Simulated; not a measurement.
In₄BiN₃ as one 8-atom ordering (P-43m) on the zincblende lattice: a single-point calculation (r2SCAN). The geometry is the r2SCAN minimum.

```yaml
crystal:
  lattice:
    - [5.4318147337, 0.0, 0.0]
    - [0.0, 5.4318147337, 0.0]
    - [0.0, 0.0, 5.4318147337]
  atoms:
    - { symbol: "N", position: [0.5, 0.0, 0.0] }
    - { symbol: In, position: [0.2148573603, 0.7851426397, 0.7851426397] }
    - { symbol: "N", position: [0.0, 0.5, 0.0] }
    - { symbol: In, position: [0.7851426397, 0.2148573603, 0.7851426397] }
    - { symbol: "N", position: [0.0, 0.0, 0.5] }
    - { symbol: In, position: [0.7851426397, 0.7851426397, 0.2148573603] }
    - { symbol: Bi, position: [0.5, 0.5, 0.5] }
    - { symbol: In, position: [0.2148573603, 0.2148573603, 0.2148573603] }
kpoints:
  mp_grid: { grid: [6, 6, 6] }
  band_path:
    path:
      - [0.0, 0.0, 0.0]
      - [0.0, 0.5, 0.0]
      - [0.5, 0.5, 0.0]
      - [0.5, 0.5, 0.5]
      - [0.0, 0.25, 0.0]
    npoints: 1
hamiltonian:
  xc: r2scan
scf:
  occupations: { method: fermi_dirac, width: 0.02 }
  n_extra_bands: 6
output:
  forces: true
  stress: true
  eigenvalues: true
```

In the abridged output below, numbers in square brackets stand for lines, or ends of lines, that were taken out.
```
scf.n_extra_bands = 6 over 41 filled bands (N_el = 82.0): the run solves 47 bands
Pseudopotential: N, paw, valence charge 5, recommended cutoff 500 eV (meta_gga)
Pseudopotential: In, paw, valence charge 13, recommended cutoff 500 eV (meta_gga)
Pseudopotential: Bi, paw, valence charge 15, recommended cutoff 500 eV (meta_gga)
Functional definition: r2SCAN
Crystal: 8 atoms, lattice volume = 160.264 Å³
[1]
Symmetry: 24 space group operations
Space group: P-43m (ITA 215)
k-points: 20 of 216 (time reversal used)
SCF 1 converged in 8 iterations: F = -36010.213661 eV  dr2 = 3.86e-8
SCF converged after 8 iterations
Free energy (F): -36010.213661 eV
Internal energy: -36010.210074 eV  (E = F + TS)
E sigma→0 (E₀):  -36010.211867 eV
Entropy (-TS):   -0.003587 eV (-0.448 meV/atom)
[2]
--- Forces (eV/Å), atoms counted from 1 ---
[3]
--- Stress (GPa, compression-positive) ---
        0.032765       0.000000       0.000000
        0.000000       0.032765       0.000000
        0.000000       0.000000       0.032765
  P = ⅓ Tr σ = 0.0328 GPa (0.328 kbar)
--- Band table (eV; the first three rows and the last of 20) ---
[4]
```

The rows of the band table are 0: (0, 0, 0) = Γ, 1: (0, 0, 1/6), 2: (0, 0, 1/3), 19: (-1/2, -1/2, -1/2) = R.

Problem. Fill in the blanks. They hold the Fermi energy and the band table, the forces, cutoff and plane waves at Γ.

Solution.
```
[1]
Basis set: ecut = 500 eV, 4067 PW (Γ)
[2]
Fermi energy:    9.030727 eV
[3]
  atom   1  N       0.00000      0.00000      0.00000
  atom   2  In    -0.03677      0.03677      0.03677
  atom   3  N       0.00000      0.00000      0.00000
  atom   4  In      0.03677    -0.03677      0.03677
  atom   5  N       0.00000      0.00000      0.00000
  atom   6  In      0.03677      0.03677    -0.03677
  atom   7  Bi      0.00000      0.00000      0.00000
  atom   8  In    -0.03677    -0.03677    -0.03677
[4]
  k-point 0: bands = […, 6.5203, 6.5203, 6.5203, 6.7244, 9.2160, 9.2160, 9.2160, 11.5976, 11.7837, 11.7837, …]
  k-point 1: bands = […, 6.4260, 6.6782, 6.6782, 7.2627, 8.8910, 9.0523, 9.0523, 11.8055, 12.1167, 12.3906, …]
  k-point 2: bands = […, 6.2595, 6.9147, 6.9157, 6.9157, 8.6982, 8.6982, 9.2158, 11.8793, 12.9518, 13.1468, …]
  k-point 19: bands = […, 7.6746, 7.6746, 7.6746, 9.0357, 9.0357, 9.0357, 10.1783, 10.1783, 10.1783, 12.3172, …]
```
The trailing digits, and the zero of the energies, depend on the potentials and thresholds.

Command: `dft run input.yaml --threads 2 --pin off --max-ram 20275MiB --backend cpu --events-out ev --progress --plain --runs-dir out`.

Problem. It took 13 s on 2 threads of AMD EPYC 7R13 Processor (Zen 3), with other jobs on the host. What peak of host memory did it reach?

Solution. About 0.89 GiB.

Values at 0 K without nuclear motion; spin polarisation is off, and the phase may be a hypothetical one.

Spin-orbit coupling is left out, which matters wherever the heavy atoms make up the band edges.
